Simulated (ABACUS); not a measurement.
TmGa3Hg3As2N4 in ABACUS: the effect of strain along c

Crystal: TmGa3Hg3As2N4.

```xyz
13
Lattice="3.2095 -0.0046 -0.0065 1.4697 8.2482 -0.0461 1.3472 0.5638 9.1172" Properties=species:S:1:pos:R:3 pbc="T T T"
Tm    3.8598    7.7647    0.3451
Ga    0.6658    2.6568    0.5472
Ga    5.2554    6.1907    7.7122
Ga    3.6491    3.3049    7.4948
Hg    3.7589    2.7680    3.7545
Hg    2.2447    5.3411    2.0736
Hg    2.1262    6.8289    5.3026
As    2.2237    7.7746    2.7794
As    3.6532    1.6066    5.8349
N     2.0366    4.2979    7.9592
N     3.8481    3.7416    1.9984
N     3.6338    7.1493    8.4913
N     2.2775    1.6650    0.0445
```

The cell was built by a generator and needn't be a form met in nature.

The cell isn't the ideal one: cell strained by -0.06 along c.

Alike in all runs:

| Property | Result |
| --- | --- |
| Program | ABACUS 3.10.1 |
| Task | single point |
| Functional | PBE |
| Potentials or basis | PseudoDojo NC SR 0.4.1 PBE standard, lanthanides 3+ (f in core) |
| Cutoff | 1361 eV |
| Density cutoff | 5442 eV |
| Basis | DZP LCAO (the cutoffs set its grid) |
| k mesh | 6 × 3 × 2 |
| Occupations | fermi-dirac, width 0.05 eV |
| Spin | no spin polarisation |
| Radial cutoff of the potentials (pseudo_rcut) | 10 bohr |
| SCF threshold on the density | 1e-07 |
| Max SCF steps | 100 |
| Eigensolver | genelpa |
| Mixing | broyden |
| Mixing share | 0.7 |

```tsv
strain along c	largest force (eV/Å)
-0.06	?
-0.03	0.86
0	0.32
0.03	0.38
0.06	0.61
```

Question: What does the run with strain along c -0.06 give?

Answer: Largest force 1.65 eV/Å.

Worked out: A parabola through the other rows of the largest force, of slope -34.4 eV/Å per unit of strain along c there, extrapolates to 1.68 eV/Å, against the run's 1.65.

Caveats: the atomic orbitals were generated for these runs and aren't a published set; the run has no spin polarisation; forces of over 1 eV/Å show positions far from the minimum, so gaps and moduli don't describe the material at rest (some runs).

Cost: 5 timed runs behind this (PBE single point; inputs of 13 atoms) needed 39 to 43 s of wall time each (median 39 s), on 8 MPI ranks of Intel Xeon Platinum 8581C (Emerald Rapids). Launch command: `OMP_NUM_THREADS=1 mpirun -np 8 abacus > log`. The hosts were shared, so the times are rough.
